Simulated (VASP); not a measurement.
# MgH₂: on-the-fly training of a machine-learned force field

MgH₂, Pa-3 (no. 205), 24 atoms in the cell. PBE, machine-learned force field (on-the-fly training); PAW potentials Mg, H (PBE set).

Atoms in the training cell: 24; Temperature the field is meant for (K): 500; Ensemble of the training: NVT, Langevin, temperature ramp.

## Input

INCAR:
```
SYSTEM = MgH2
  PREC = Normal
  ENCUT = 330
  EDIFF = 1E-6
  ISMEAR = 0
  SIGMA = 0.05
  ALGO = Normal
  LREAL = Auto
  LASPH = .True.
  NELM = 80
  NELMIN = 4
  LWAVE = .False.
  LCHARG = .False.
  GGA = PE
  KPAR = 4
  IBRION = 0
  NSW = 3000
  POTIM = 0.5
  TEBEG = 250
  TEEND = 650
  ISYM = 0
  MDALGO = 3
  LANGEVIN_GAMMA = 10 10
  ISIF = 2
  RANDOM_SEED = 12572 0 0
  ML_LMLFF = .True.
  ML_MODE = train
  NWRITE = 0
  ML_MCONF = 600
  ML_MB = 1200
```

KPOINTS:
```
k-points
0
Monkhorst-Pack
  2 2 2
```

POSCAR:
```
MgH2
1.0
    0.000000000000      4.789234110000      4.789234110000
    4.789234110000      0.000000000000      4.789234110000
    4.789234110000      4.789234110000      0.000000000000
Mg H
8 16
Direct
   -0.004828261731      0.001716762693     -0.011763439137
    0.505169768327      0.496204644326      0.509062735323
    0.503236087801      0.006144273487     -0.013067893939
   -0.016257356844      0.500806093000      0.519674631125
    0.017296085375      0.485245645965      0.002749112486
    0.503039396269     -0.017612406651      0.495912049525
   -0.003583231187     -0.005353229490      0.497469445825
    0.492446209524      0.500169337207      0.006763443162
    0.164309553251      0.159045026972      0.190025496354
    0.666349337247      0.675419896920      0.665302302591
    0.179938540475      0.975648283203      0.664259210834
    0.664829637283      0.486268310956      0.165980375511
    0.671724382543      0.175030295411      0.967358887854
    0.190737826471      0.662178194764      0.479985219172
    0.991410033986      0.650849010819      0.168060683484
    0.471702808084      0.159447406286      0.684905277847
    0.333916637867      0.334196860222      0.318940259246
    0.833170482561      0.809122937650      0.832137239545
    0.333916111618      0.528172277677      0.811615817157
    0.843724904003      0.008255628069      0.342801542009
    0.824203888092      0.324257882413      0.530266810374
    0.334444280846      0.816649151832      0.026412064842
    0.518408377890      0.833162486764      0.325264272493
    0.018757503321      0.328217615261      0.823272231823
```

Commands:
```
cat potpaw_PBE.64/Mg/POTCAR potpaw_PBE.64/H/POTCAR > POTCAR
# POSCAR: the crystal's sites, moved at random by about 0.06 A along each axis
mpirun -np 4 vasp_std > vasp.out
cp ML_ABN ../ML_AB.train
```

## Result

- MD steps with a DFT calculation: 198
- MD steps: 3000
- Force error on the training data while learning (meV/Å): 11.8
- Energy error on the training data while learning (meV/atom): 0.221
- Last threshold of the force error (eV/Å): 0.0098

Errors on the training data as learning went on:

| MD step | Energy (meV/atom) | Forces (meV/Å) | Stress (kbar) |
|---|---|---|---|
| 1 | 4.948 | 36.9 | 59.56 |
| 5 | 0.007 | 30.2 | 0.09 |
| 9 | 0.018 | 14.4 | 0.09 |
| 13 | 0.008 | 10.9 | 0.09 |
| 169 | 0.040 | 6.9 | 0.12 |
| 407 | 0.091 | 7.0 | 0.16 |
| 722 | 0.112 | 7.3 | 0.18 |
| 1048 | 0.113 | 7.8 | 0.20 |
| 1310 | 0.125 | 8.0 | 0.24 |
| 1511 | 0.156 | 9.1 | 0.27 |
| 1779 | 0.174 | 10.1 | 0.32 |
| 1998 | 0.207 | 10.7 | 0.36 |
| 2250 | 0.226 | 11.2 | 0.39 |
| 3000 | 0.221 | 11.8 | 0.41 |

DFT calculations in each fifth of the run: 59, 34, 52, 42, 11.

ML_LOGFILE:
```
ML_LOGFILE 0.2.5

* MEMORY INFORMATION ********************

Estimated memory consumption for ML force field generation (MB):

Persistent allocations for force field  :    339.7
|
|-- CMAT for basis  :     52.4
|-- SINV for basis  :     13.1
|-- FMAT for basis  :    242.8
|-- DESC for basis  :      5.9
|-- DESC product matrix  :      6.6

Persistent allocations for ab initio data     :      1.3
|
|-- Ab initio data  :      1.3
|-- Ab initio data (new)  :      0.1

Temporary allocations for sparsification  :    124.8
|
|-- SVD matrices  :    124.7

Other temporary allocations  :     52.7
|
|-- Descriptors  :     11.0
|-- Regression  :     30.1
|-- Prediction  :     11.6

Total memory consumption  :    531.7

********************

* MACHINE LEARNING SETTINGS ********************

General settings
------------------------------------------------------------
Machine learning operation mode in strings (supertag)  :         train (I) ML_MODE
Machine learning operation mode  :             0     ML_ISTART
Machine learning force field type  :        kernel     ML_TYPE
Controls the verbosity of the output at each MD step when machine learning is used  :             1     ML_OUTPUT_MODE
[... 436 lines left out ...]

Program part                                         system clock (sec)       cpu time (sec)
---------------------------------------------------|--------------------|-------------------
Setup (file I/O, parameters,...)                   |              0.216 |              0.214
Descriptor and design matrix                       |             80.063 |             77.250
Sparsification of configurations                   |              8.662 |              8.396
Regression                                         |              9.560 |              9.243
Prediction                                         |            168.302 |            163.406
---------------------------------------------------|--------------------|-------------------
TOTAL                                              |            266.804 |            258.508

********************
```

Limits: These errors are on the data that the field was fitted to, not on fresh structures.

VASP 6.6.1 took 1535 s on 4 cores (Intel Xeon 6975P-C (Granite Rapids)), a shared host.
